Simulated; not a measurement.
Computed with DFT PBE, scalar-relativistic, plane waves, PAW. Cutoff 420 eV, Γ-centred meshes of about 0.25 Å⁻¹ or finer for metals and 0.3 Å⁻¹ for insulators (2π included), Gaussian smearing. No spin polarisation.

Relaxed forms of GeSe5:

Cell 1.

Space group P-3m1 (No. 164). a = 3.686 Å, b = 3.686 Å, c = 13.327 Å, α = 90.00°, β = 90.00°, γ = 120.00°
```
atom  site  symmetry       x       y       z
  Ge    1a      -3m. 0.0000  0.0000  0.0000
  Se    2d       3m. 0.6667  0.3333  0.8873
  Se    2d       3m. 0.3333  0.6667  0.6198
  Se    1b      -3m. 0.0000  0.0000  0.5000
```

Cell 2.

Space group P2 (No. 3). a = 5.348 Å, b = 4.752 Å, c = 7.042 Å, α = 90.00°, β = 92.18°, γ = 90.00°
| atom | site | symmetry | x | y | z |
| --- | --- | --- | --- | --- | --- |
| Ge | 1a | 2 | 0.0000 | 0.9748 | 0.0000 |
| Se | 2e | 1 | 0.3467 | 0.2828 | 0.1171 |
| Se | 2e | 1 | 0.8339 | 0.7125 | 0.2647 |
| Se | 1b | 2 | 0.0000 | 0.0347 | 0.5000 |

Task: Order them by Kohn–Sham gap, widest first, and say which is lowest in energy.

Result: Gaps on the mesh: 0.49 eV for cell 2, none for cell 1. Lowest in energy is cell 2; cell 1 lies 52 meV/atom higher. The lowest form also has the widest gap. Counting Se atoms around Ge (those within 1.25 times the shortest such distance or 1.15 times the sum of covalent radii, 1.27 where that leaves under three): cell 1 (P-3m1, 26.1 Å³/atom) has Ge 6; cell 2 (P2, 29.8 Å³/atom) has Ge 4 and Se–Se units of three or more atoms (shortest 2.37 Å).

Gaps are read on each cell's k mesh and can be smaller between its points; Kohn–Sham gaps at this level usually fall short of measured ones, and a small gap can close altogether. No dispersion correction is applied, so the spacing and binding between layers, chains or molecules are poorly described (P-3m1, P2), and this can change margins and order among such cells. The zero gap of P-3m1 may come from the functional, which often closes small gaps, or the cell may be a true semimetal. With atoms moved at random, cell 2 came back. Cell 1 had no clear such test and can be a saddle point. Some candidate types were left out of the draw beforehand, so a known form may be missing.

Run times: of two of the runs behind this (PBE cell relaxation; inputs of 6 atoms), the shorter needed 90 s of wall time and the longer 1.7 min, on 1 to 4 threads of Intel Xeon Platinum 8259CL (Skylake/Cascade Lake). Launch command of the longer: `dft run input.yaml --threads 4 --pin off --max-ram 10240MiB --backend cpu --events-out ev --progress --plain --runs-dir out`. The hosts were shared, and the program was a development build.
